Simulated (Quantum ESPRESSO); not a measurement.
# Simulated XPS, UPS and emission spectra of KZnF3, part 8 of 21

Wanted: projected DOS of KZnF3, weighted into photoemission and X-ray emission spectra, at several levels of theory.

Quantum ESPRESSO 7.5; DFT, PBE, plane waves, ultrasoft GBRV pseudopotentials, scalar-relativistic (the session's first sound run).

So far, pressure (GPa): step 2 (the base run: self-consistent run) 3.95; step 6 (LDA ultrasoft GBRV, potentials gbrv-LDA-1.5) -5.31.

## (9) With LDA: bands

Level of this step: DFT, LDA, plane waves, ultrasoft GBRV pseudopotentials, scalar-relativistic (Quantum ESPRESSO).

The bands are solved at chosen points on the fixed potential.

bands.in

```
&control
  calculation = 'bands'
  prefix = 'pes'
  outdir = './tmp'
  pseudo_dir = './pp'
  verbosity = 'high'
/
&system
  ibrav = 0
  nat = 5
  ntyp = 3
  ecutwfc = 40.0
  ecutrho = 200.0
  occupations = 'smearing'
  nbnd = 39
  smearing = 'fd'
  degauss = 0.00147
/
&electrons
  conv_thr = 3e-08
  mixing_beta = 0.5
  electron_maxstep = 120
  diago_full_acc = .true.
/
ATOMIC_SPECIES
Zn 65.3800 zn_lda_v1.uspp.F.UPF
K 39.0983 k_lda_v1.4.uspp.F.UPF
F 18.9984 f_lda_v1.4.uspp.F.UPF
CELL_PARAMETERS angstrom
 4.050000000 0.000000000 0.000000000
 0.000000000 4.050000000 0.000000000
 0.000000000 0.000000000 4.050000000
ATOMIC_POSITIONS crystal
Zn 0.500000000 0.500000000 0.500000000
K 0.000000000 0.000000000 0.000000000
F 0.500000000 0.000000000 0.500000000
F 0.000000000 0.500000000 0.500000000
F 0.500000000 0.500000000 0.000000000
K_POINTS crystal
92
 0.00000000 0.00000000 0.00000000 1
 0.00000000 0.03333333 0.00000000 1
 0.00000000 0.06666667 0.00000000 1
 0.00000000 0.10000000 0.00000000 1
 0.00000000 0.13333333 0.00000000 1
 0.00000000 0.16666667 0.00000000 1
 ! [... 84 more points ...]
 0.50000000 0.50000000 0.03333333 1
 0.50000000 0.50000000 0.00000000 1
```

Command:

```bash
OMP_NUM_THREADS=1 mpirun -n 4 pw.x -nk 4 -in bands.in > bands.out
```

The log of the run:

```text
[banner, memory and clock lines left out]
Program PWSCF v.7.5 starts

          URL

     Atomic positions and unit cell read from directory:
     ./tmp/pes.save/

     Message from routine setup:
     using ibrav=0 with symmetry is DISCOURAGED, use correct ibrav instead

     G-vector sticks info

     bravais-lattice index     =            0
     lattice parameter (alat)  =       7.6534  a.u.
     unit-cell volume          =     448.2927 (a.u.)^3
     number of atoms/cell      =            5
     number of atomic types    =            3
     number of electrons       =        50.00
     number of Kohn-Sham states=           39
     kinetic-energy cutoff     =      40.0000  Ry
     charge density cutoff     =     200.0000  Ry
     Exchange-correlation=  SLA  PZ   NOGX NOGC
                           (   1   1   0   0   0   0   0)

     celldm(1)=   7.653391  celldm(2)=   0.000000  celldm(3)=   0.000000
     celldm(4)=   0.000000  celldm(5)=   0.000000  celldm(6)=   0.000000

     crystal axes: (cart. coord. in units of alat)
               a(1) = (   1.000000   0.000000   0.000000 )
               a(2) = (   0.000000   1.000000   0.000000 )
               a(3) = (   0.000000   0.000000   1.000000 )

     reciprocal axes: (cart. coord. in units 2 pi/alat)
               b(1) = (  1.000000  0.000000  0.000000 )
               b(2) = (  0.000000  1.000000  0.000000 )
               b(3) = (  0.000000  0.000000  1.000000 )

     PseudoPot. # 1 for Zn read from file:
     ./pp/zn_lda_v1.uspp.F.UPF
     Pseudo is Ultrasoft, Zval = 20.0
     Generated by new atomic code, or converted to UPF format
     Using radial grid of  943 points,  6 beta functions with:
                l(1) =   0
                l(2) =   0
                l(3) =   1
                l(4) =   1
                l(5) =   2
                l(6) =   2
     Q(r) pseudized with  8 coefficients,  rinner =    1.100   1.100   1.100
                                                       1.100   1.100

     PseudoPot. # 2 for K  read from file:
     ./pp/k_lda_v1.4.uspp.F.UPF
     Pseudo is Ultrasoft + core correction, Zval =  9.0
     Generated by new atomic code, or converted to UPF format
     Using radial grid of  841 points,  6 beta functions with:
                l(1) =   0
                l(2) =   0
                l(3) =   1
                l(4) =   1
                l(5) =   2
                l(6) =   2
     Q(r) pseudized with  6 coefficients,  rinner =    1.500   1.500   1.500
                                                       1.500   1.500

     PseudoPot. # 3 for F  read from file:
     ./pp/f_lda_v1.4.uspp.F.UPF
     Pseudo is Ultrasoft, Zval =  7.0
     Generated by new atomic code, or converted to UPF format
     Using radial grid of  799 points,  4 beta functions with:
                l(1) =   0
                l(2) =   0
                l(3) =   1
                l(4) =   1
     Q(r) pseudized with  8 coefficients,  rinner =    0.950   0.950   0.950

     atomic species   valence    mass     pseudopotential
     Zn               20.00    65.38000     Zn( 1.00)
     K                 9.00    39.09830     K ( 1.00)
     F                 7.00    18.99840     F ( 1.00)

     48 Sym. Ops., with inversion, found

                                    s                        frac. trans.

      isym =  1     identity

 cryst.   s( 1) = (     1          0          0      )
                  (     0          1          0      )
                  (     0          0          1      )

 cart.    s( 1) = (  1.0000000  0.0000000  0.0000000 )
                  (  0.0000000  1.0000000  0.0000000 )
                  (  0.0000000  0.0000000  1.0000000 )

      isym =  2     180 deg rotation - cart. axis [0,0,1]

 cryst.   s( 2) = (    -1          0          0      )
                  (     0         -1          0      )
                  (     0          0          1      )

 cart.    s( 2) = ( -1.0000000  0.0000000  0.0000000 )
                  (  0.0000000 -1.0000000  0.0000000 )
                  (  0.0000000  0.0000000  1.0000000 )

      isym =  3     180 deg rotation - cart. axis [0,1,0]

 cryst.   s( 3) = (    -1          0          0      )
                  (     0          1          0      )
                  (     0          0         -1      )

 cart.    s( 3) = ( -1.0000000  0.0000000  0.0000000 )
                  (  0.0000000  1.0000000  0.0000000 )
                  (  0.0000000  0.0000000 -1.0000000 )

      isym =  4     180 deg rotation - cart. axis [1,0,0]

 cryst.   s( 4) = (     1          0          0      )
                  (     0         -1          0      )
                  (     0          0         -1      )

 cart.    s( 4) = (  1.0000000  0.0000000  0.0000000 )
                  (  0.0000000 -1.0000000  0.0000000 )
                  (  0.0000000  0.0000000 -1.0000000 )

      isym =  5     180 deg rotation - cart. axis [1,1,0]

 cryst.   s( 5) = (     0          1          0      )
[...]
cart.    s( 5) = (  0.0000000  1.0000000  0.0000000 )
[...]
isym =  6     180 deg rotation - cart. axis [1,-1,0]

 cryst.   s( 6) = (     0         -1          0      )
[...]
cart.    s( 6) = (  0.0000000 -1.0000000  0.0000000 )
[...]
isym =  7      90 deg rotation - cart. axis [0,0,-1]

 cryst.   s( 7) = (     0         -1          0      )
[...]
cart.    s( 7) = (  0.0000000  1.0000000  0.0000000 )
[...]
isym =  8      90 deg rotation - cart. axis [0,0,1]

 cryst.   s( 8) = (     0          1          0      )
[...]
cart.    s( 8) = (  0.0000000 -1.0000000  0.0000000 )
[...]
isym =  9     180 deg rotation - cart. axis [1,0,1]

 cryst.   s( 9) = (     0          0          1      )
[...]
cart.    s( 9) = (  0.0000000  0.0000000  1.0000000 )
[...]
isym = 10     180 deg rotation - cart. axis [-1,0,1]

 cryst.   s(10) = (     0          0         -1      )
[...]
cart.    s(10) = (  0.0000000  0.0000000 -1.0000000 )
[...]
isym = 11      90 deg rotation - cart. axis [0,1,0]

 cryst.   s(11) = (     0          0         -1      )
[...]
cart.    s(11) = (  0.0000000  0.0000000  1.0000000 )
[...]
isym = 12      90 deg rotation - cart. axis [0,-1,0]

 cryst.   s(12) = (     0          0          1      )
[...]
cart.    s(12) = (  0.0000000  0.0000000 -1.0000000 )
[...]
isym = 13     180 deg rotation - cart. axis [0,1,1]

[...]
k(   90) = (   0.5000000   0.5000000   0.0666667), wk =   0.0217391
        k(   91) = (   0.5000000   0.5000000   0.0333333), wk =   0.0217391
        k(   92) = (   0.5000000   0.5000000   0.0000000), wk =   0.0217391

     Dense  grid:    21367 G-vectors     FFT dimensions: (  36,  36,  36)

     Smooth grid:    15419 G-vectors     FFT dimensions: (  32,  32,  32)

     Dynamical RAM for                 wfc:       1.14 MB

     Dynamical RAM for     wfc (w. buffer):       1.14 MB

     Dynamical RAM for           str. fact:       0.98 MB

     Dynamical RAM for           local pot:       0.00 MB

     Dynamical RAM for          nlocal pot:       1.75 MB

     Dynamical RAM for                qrad:       3.41 MB

     Dynamical RAM for          rho,v,vnew:       2.05 MB

     Dynamical RAM for           G-vectors:       1.34 MB

     Dynamical RAM for          h,s,v(r/c):       0.28 MB

     Dynamical RAM for          <psi|beta>:       0.04 MB

     Dynamical RAM for                 psi:       2.28 MB

     Dynamical RAM for                hpsi:       2.28 MB

     Dynamical RAM for                spsi:       2.28 MB

     Dynamical RAM for      wfcinit/wfcrot:       2.31 MB

     Dynamical RAM for           addusdens:      15.65 MB

     The potential is recalculated from file :
     ./tmp/pes.save/charge-density

     Starting wfcs are   33 randomized atomic wfcs +    6 random wfcs

     Band Structure Calculation
     Davidson diagonalization with overlap

     Computing kpt #:     1  of    23 on this pool

     Computing kpt #:     2  of    23 on this pool

     Computing kpt #:     3  of    23 on this pool

     Computing kpt #:     4  of    23 on this pool

     Computing kpt #:     5  of    23 on this pool

     Computing kpt #:     6  of    23 on this pool

     Computing kpt #:     7  of    23 on this pool

     Computing kpt #:     8  of    23 on this pool

     Computing kpt #:     9  of    23 on this pool

     Computing kpt #:    10  of    23 on this pool

     Computing kpt #:    11  of    23 on this pool

     Computing kpt #:    12  of    23 on this pool

     Computing kpt #:    13  of    23 on this pool

     Computing kpt #:    14  of    23 on this pool

     Computing kpt #:    15  of    23 on this pool

     Computing kpt #:    16  of    23 on this pool

     Computing kpt #:    17  of    23 on this pool

     Computing kpt #:    18  of    23 on this pool

     Computing kpt #:    19  of    23 on this pool

     Computing kpt #:    20  of    23 on this pool

     Computing kpt #:    21  of    23 on this pool

     Computing kpt #:    22  of    23 on this pool

     Computing kpt #:    23  of    23 on this pool

     ethr =  6.00E-11,  avg # of iterations = 44.3

     End of band structure calculation

          k = 0.0000 0.0000 0.0000 (  1935 PWs)   bands (ev):

  -117.1836 -71.8588 -71.8588 -71.8588 -22.2233 -16.8367 -16.1664 -16.1664
    -5.9108  -5.9108  -5.9108   0.1814   0.1814   0.1814   0.8104   0.8104
     0.8104   1.1504   1.1504   2.3274   2.3274   2.3274   2.5394   2.5394
     2.5394   7.9311  12.8423  12.8423  13.3993  15.2777  15.2777  15.2777
    18.1893  18.1893  18.1893  23.4162  23.4162  23.4162  24.2635

          k = 0.0000 0.0333 0.0000 (  1927 PWs)   bands (ev):

  -117.1836 -71.8588 -71.8588 -71.8588 -22.2231 -16.8352 -16.1678 -16.1664
    -5.9102  -5.9101  -5.9101   0.1486   0.1817   0.1817   0.8067   0.8067
     0.8104   1.1504   1.1750   2.3248   2.3291   2.3291   2.5359   2.5396
     2.5396   7.9546  12.8523  12.8535  13.4092  15.2782  15.2782  15.2810
    18.1801  18.1979  18.1979  23.3590  23.3590  23.3877  24.1994

          k = 0.0000 0.0667 0.0000 (  1907 PWs)   bands (ev):

  -117.1836 -71.8588 -71.8588 -71.8588 -22.2223 -16.8310 -16.1718 -16.1661
    -5.9096  -5.9080  -5.9080   0.0605   0.1829   0.1829   0.7960   0.7960
     0.8106   1.1504   1.2384   2.3171   2.3339   2.3339   2.5261   2.5407
     2.5407   8.0241  12.8820  12.8853  13.4402  15.2798  15.2798  15.2908
    18.1527  18.2237  18.2237  23.2043  23.2043  23.3056  24.0178

          k = 0.0000 0.1000 0.0000 (  1903 PWs)   bands (ev):

  -117.1836 -71.8588 -71.8588 -71.8588 -22.2209 -16.8240 -16.1784 -16.1657
    -5.9091  -5.9053  -5.9053  -0.0627   0.1848   0.1848   0.7786   0.7786
     0.8108   1.1505   1.3196   2.3048   2.3410   2.3410   2.5126   2.5426
     2.5426   8.1374  12.9302  12.9317  13.4955  15.2819  15.2819  15.3066
    18.1091  18.2664  18.2664  22.9847  22.9847  23.1779  23.7447

          k = 0.0000 0.1333 0.0000 (  1903 PWs)   bands (ev):

[...]
18.0523  18.3258  18.3258  22.7296  22.7296  23.0162  23.4057

          k = 0.0000 0.1667 0.0000 (  1903 PWs)   bands (ev):

[...]
17.9858  18.4017  18.4017  22.4578  22.4578  22.8325  23.0220

          k = 0.0000 0.2000 0.0000 (  1915 PWs)   bands (ev):

[...]
17.9136  18.4934  18.4934  22.1799  22.1799  22.6101  22.6374

          k = 0.0000 0.2333 0.0000 (  1923 PWs)   bands (ev):

[...]
17.8386  18.6003  18.6003  21.9024  21.9024  22.1855  22.4405

          k = 0.0000 0.2667 0.0000 (  1923 PWs)   bands (ev):

[...]
17.7619  18.7222  18.7222  21.6289  21.6289  21.7623  22.2497

          k = 0.0000 0.3000 0.0000 (  1924 PWs)   bands (ev):

[...]
17.6814  18.8580  18.8580  21.3556  21.3619  21.3619  22.0715

          k = 0.0000 0.3333 0.0000 (  1924 PWs)   bands (ev):

[...]
17.5896  19.0070  19.0070  20.9809  21.1023  21.1023  21.9115

          k = 0.0000 0.3667 0.0000 (  1928 PWs)   bands (ev):

[...]
17.4760  19.1684  19.1684  20.6549  20.8511  20.8511  21.7741

          k = 0.0000 0.4000 0.0000 (  1912 PWs)   bands (ev):

[...]
17.3292  19.3413  19.3413  20.3934  20.6092  20.6092  21.6632

          k = 0.0000 0.4333 0.0000 (  1916 PWs)   bands (ev):

[...]
17.1435  19.5243  19.5243  20.2064  20.3770  20.3770  21.5818

          k = 0.0000 0.4667 0.0000 (  1912 PWs)   bands (ev):

[...]
16.9376  19.7142  19.7142  20.0962  20.1577  20.1577  21.5320

          k = 0.0000 0.5000 0.0000 (  1936 PWs)   bands (ev):

[...]
16.8157  19.8612  19.8612  20.0008  20.0008  20.0601  21.5152

[...]
16.8870  16.9921  17.5985  19.2419  19.3667  20.8401  24.4868

          k = 0.4000 0.4000 0.0000 (  1933 PWs)   bands (ev):

[...]
16.7532  17.2842  17.7780  19.4140  19.6903  20.6937  24.4136

          k = 0.3667 0.3667 0.0000 (  1917 PWs)   bands (ev):

[...]
16.6664  17.7217  18.0067  19.5693  20.0724  20.5219  24.1581

          k = 0.3333 0.3333 0.0000 (  1915 PWs)   bands (ev):

[...]
16.6623  18.2441  18.2630  19.6630  20.3548  20.4911  23.8668

          k = 0.3000 0.3000 0.0000 (  1911 PWs)   bands (ev):

[...]
16.7497  18.5102  18.8022  19.6764  20.2382  20.9328  23.6781

          k = 0.2667 0.2667 0.0000 (  1913 PWs)   bands (ev):

[...]
16.9114  18.6863  19.2555  19.7233  20.2419  21.3880  23.6030

          k = 0.2333 0.2333 0.0000 (  1909 PWs)   bands (ev):

[...]
0.7563   1.4573   1.8790   2.0639   2.2661   2.4477   2.4747   2.5539
     3.2167   9.7139  13.4437  13.7485  14.3148  15.2027  15.3913  15.4733
    17.1198  18.7347  19.2332  20.1845  20.4277  21.8489  23.6229

          k = 0.2000 0.2000 0.0000 (  1917 PWs)   bands (ev):

  -117.1836 -71.8589 -71.8589 -71.8588 -22.2069 -16.7384 -16.2284 -16.1869
    -5.9330  -5.8783  -5.8756  -0.5574  -0.4392   0.2120   0.4415   0.6324
     0.7703   1.4074   1.7931   2.1218   2.2722   2.4204   2.4231   2.5513
     3.0428   9.3146  13.3434  13.5442  14.0932  15.2313  15.3617  15.4303
    17.3477  18.6736  19.0282  20.7805  20.7915  22.3075  23.7053

          k = 0.1667 0.1667 0.0000 (  1909 PWs)   bands (ev):

  -117.1836 -71.8589 -71.8589 -71.8588 -22.2113 -16.7675 -16.2114 -16.1804
    -5.9264  -5.8848  -5.8810  -0.3814  -0.3146   0.2018   0.5538   0.6792
[... further rows ...]
```

Elapsed: 29 s, on 4 MPI ranks of Arm Neoverse V1, shared host; 1.9 min of CPU time.

Numbers from this step:

| Property | Result |
| --- | --- |
| gap on the path | 3.605 eV |
| least direct gap on the path | 5.392 eV |
| valence top on path | 0.0015 eV |

The electronic bands at the labelled points (eV, zero at the valence-band maximum; v1 is the highest filled band, c1 the lowest empty one):

```tsv
point	v4	v3	v2	v1	c1
Γ	-2.00	-1.79	-1.79	-1.79	3.61
0.47 of the way	-1.96	-1.82	-1.75	-1.75	4.62
X	-1.97	-1.67	-1.67	-1.65	6.42
0.47 of the way	-1.87	-1.71	-1.61	-0.73	6.92
M	-1.76	-1.76	-1.42	0.00	7.91
0.47 of the way	-1.85	-1.78	-1.77	-0.92	5.80
Γ	-2.00	-1.79	-1.79	-1.79	3.61
0.47 of the way	-1.98	-1.74	-1.14	-1.14	5.97
R	-1.41	-1.41	0.00	0.00	8.25
0.53 of the way	-1.69	-1.57	-1.23	-0.59	7.26
X	-1.97	-1.67	-1.67	-1.65	6.42
jump to R	-1.41	-1.41	0.00	0.00	8.25
0.53 of the way	-1.66	-1.42	-1.08	0.00	8.03
M	-1.76	-1.76	-1.42	0.00	7.91
```

Side by side:

```tsv
quantity	this run	base run	difference
gap on the path (eV)	3.6046	3.8527	-0.248
least direct gap on the path (eV)	5.3918	5.6726	-0.281
```

The two runs differ clearly in the gap on the path: 3.60 eV against 3.85 eV.

At this level the gap is 3.60 eV on the path.

(Part 8 of 21 ends here.)

[Logs are printed without paths, hosts, clocks, repeated set-up lines and the standing remarks that a program may print on its own settings, such as how far it seeks lower states.]

[Hosts, paths, dates, database ids (printed as entryN), source tags and the programs' standing remarks are cut or masked in the printed files.]

[Maps of the electrostatic potential energy from the unnamed code leave out the sawtooth potential of an applied field or a dipole correction, so their vacuum need not be flat; work functions include it.]

[Peak lists hold at most the 14 tallest peaks of each spectrum; further lines can be left out.]
